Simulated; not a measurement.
A single-point run of the program (plane waves, PAW) on InGaN2 as one 4-atom ordering (P3m1) on the wurtzite lattice, with the lines that name the functional removed. Cell and atoms come from a relaxation with r2SCAN.

```
Ga In N
1.0
     3.35939    0.00000    0.00000
    -1.67969    2.90931    0.00000
     0.00000    0.00000    5.50480
Ga In N
1 1 2
Cartesian
  0.0000 1.9395 0.0133
  1.6797 0.9698 2.7539
  0.0000 1.9395 1.9360
  1.6797 0.9698 4.9302
```

```
scf.n_extra_bands = 5 over 18 filled bands (N_el = 36.0): the run solves 23 bands
Crystal: 4 atoms, lattice volume = 53.801 Å³
Basis set: ecut = 420 eV, 1099 PW (Γ)
Symmetry: 6 space group operations
Space group: P3m1 (ITA 156)
k-points: 24 of 144 (time reversal used)
preconditioner: auto → none  [insulator: Δε(μ)=1.965 eV  ℏωp=30.4 eV]
hybrid outer 1: dexx = +2.395e-2 eV, tail = 5.24e-5 eV
hybrid outer 2: dexx = +1.007e-6 eV, tail = 2.18e-8 eV, Δε = 2.53e-3 eV, ΔF = 4.76e-3 eV/Å
hybrid SCF converged: 2 outer / 13 inner (+5 warm-up)
Free energy (F): -10152.970906 eV
Fermi energy:    8.607815 eV
--- Per-component energies (eV) ---
  E_band       = -95.087479
  E_kinetic    = 620.578502
  E_local      = -3261.135299
  E_nonlocal   = 889.648310
  E_hartree    = 1413.309356
  E_xc         = -309.844114
  E_vxc        = -237.776991
  E_exx        = -122.691090
  E_paw        = -6383.252899
  E_vpaw       = -687.638951
  E_ewald      = -3000.125596
  E_core_change = 0.541781
--- Forces (eV/Å), atoms counted from 1 ---
  atom   1  Ga      0.00000      0.00000    -0.00244
  atom   2  In      0.00000      0.00000    -0.06259
  atom   3  N       0.00000      0.00000      0.17721
  atom   4  N       0.00000      0.00000    -0.11230
--- Stress (GPa, compression-positive) ---
       -0.953619       0.000000       0.000000
        0.000000      -0.953619       0.000000
        0.000000       0.000000      -1.297435
  P = ⅓ Tr σ = -1.0682 GPa (-10.682 kbar)
--- Band table (eV; the first three rows and the last of 24) ---
  k-point 0: bands = […, 1.4900, 7.3081, 7.3081, 8.3173, 8.6078, 8.6078, 10.6691, 13.9501, 18.3905, 19.9268, …]
  k-point 1: bands = […, 2.4274, 6.7678, 7.4255, 7.4255, 8.4734, 8.4734, 12.0082, 13.9476, 17.8932, 19.9388, …]
  k-point 2: bands = […, 4.2205, 4.7556, 7.5826, 7.5826, 8.2992, 8.2992, 13.1371, 13.7930, 17.2934, 19.5031, …]
  k-point 23: bands = […, 2.1148, 2.8380, 4.2338, 4.7773, 6.6652, 7.2575, 16.0366, 16.1129, 16.4493, 17.8339, …]
```

The file bands.tsv (bands near the Fermi energy, numbered from 0, rounded):
```tsv
# k_distance	band_13	band_14	band_15	band_16	band_17	band_18	band_19	band_20	band_21
# fermi_ev = 8.607815
# [0, 0, 0] at k_distance = 0.000000
# [0.5, 0, 0] at k_distance = 1.079840
# [0.3333333333, 0.3333333333, 0] at k_distance = 1.703286
# [0, 0, 0.5] at k_distance = 3.074576
# [0.5, 0, 0.5] at k_distance = 4.154416
# [0.3333333333, 0.3333333333, 0.5] at k_distance = 4.777862
# levels_relative_to = fermi_ev
0.000	-1.300	-1.300	-0.290	0.000	0.000	2.061	5.342	9.783	11.319
1.080	-5.242	-4.216	-2.900	-2.296	-0.994	6.019	6.922	7.077	9.992
1.703	-5.242	-4.956	-3.142	-2.922	-2.616	6.434	8.541	8.652	9.703
3.075	-3.852	-1.025	-1.025	-0.309	-0.309	4.529	5.185	8.686	10.895
4.154	-6.211	-2.358	-2.348	-1.750	-1.662	5.231	5.680	8.602	10.067
4.778	-5.770	-4.374	-3.831	-1.943	-1.350	7.429	7.505	7.841	9.226
```
In order the rows are Γ, M, K, A, L, H.

Question: Which level of theory was used?
A. HSE06
B. PBE0
C. Hartree-Fock
D. r2SCAN0

Answer: B. PBE0. The exchange loop and the term E_exx show exact exchange. With PBE0 the gap is 2.06 eV and direct, at Γ. Among hybrids the size of the gap and of E_exx follows the share and range of exact exchange. The stress of a hybrid is loosely converged here. The log narrows the family; the member has to be judged from the numbers.

Command: `dft run input.yaml --threads 2 --pin off --max-ram 2211MiB --backend cpu --events-out ev --progress --plain --runs-dir out`. It took 2.2 min on 2 threads of Intel(R) Xeon(R) Platinum 8375C CPU @ 2.90GHz (Ice Lake), on a shared host; peak host memory 1.9 GiB.

All values are calculated for a non-magnetic cell, which may be hypothetical.

No spin-orbit coupling is included; it can move band edges with weight on the heavy atoms by tenths of an eV.

The meshes of the hybrids are coarse, so their gaps aren't converged to the digits shown.
